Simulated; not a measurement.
Wanted: the native input for a run.

* Task: single point
* Functional: PBEsol
* Potentials or basis: built-in PAW
* Cutoff: 420 eV (not typed: the program's choice for these potentials)
* k mesh: 5 × 5 × 5
* Occupations: gaussian, width 0.05 eV
* Spin: collinear spin, program default start
* Hubbard terms: Pd d U = 4 eV
* Hubbard projectors: ortho-atomic (the default)
* Double counting: fll (the default)

The system is TePd.

```
Pd Te
1.0
     4.03477    0.00000    0.00000
    -2.01739    3.49422    0.00000
     0.00000    0.00000    3.93774
Pd Te
1 1
Direct
  0.00000 0.00000 0.00000
  0.66667 0.33333 0.50000
```

Measurements of this composition are mostly on another form, of space group No. 194.

The input as run:

input.yaml

```yaml
crystal:
  lattice:
    - [4.03477234, 0.0, 0.0]
    - [-2.01738617, 3.49421534, 0.0]
    - [0.0, 0.0, 3.9377379]
  atoms:
    - { symbol: Pd, position: [0.0, 0.0, 0.0] }
    - { symbol: Te, position: [0.6666666667, 0.3333333333, 0.5] }
hamiltonian:
  xc: pbesol
  pseudopotentials: { kind: paw }
  hubbard: { sites: [{ species: Pd, l: d, u_eff: 4.0 }] }
magnetization:
  spin_polarized: true
kpoints:
  mp_grid: { grid: [5, 5, 5] }
scf:
  occupations: { method: gaussian, width: 0.05 }
output:
  forces: true
  stress: true
  eigenvalues: true
  write_density: true
  write_potential: true
  elf: true
  volumetric_format: npy
```

Potentials or basis: built-in PAW.

The run is started by

```console
$ dft run input.yaml --threads 2 --pin off --max-ram 5632MiB --backend cpu --events-out ev --progress --plain --runs-dir out
```

It gave:

| Quantity | Value |
| --- | --- |
| Pressure | -14.1 GPa |
| Band gap on the k mesh | none (metal or under the smearing width) |
| Net moment | 0.00 μB per cell |
| Absolute moment | 0.00 μB per cell |

Caveat: the magnetic or orbital state may not be the lowest; the PAW data sets come from PBE, with cores solved anew for the run's functional, which leaves a small shift of forces and pressure; the U is typed as a test and isn't derived for this compound.

Wall time 2.5 s on 2 threads of Arm Neoverse V2, on a shared host, peak memory 0.34 GiB.
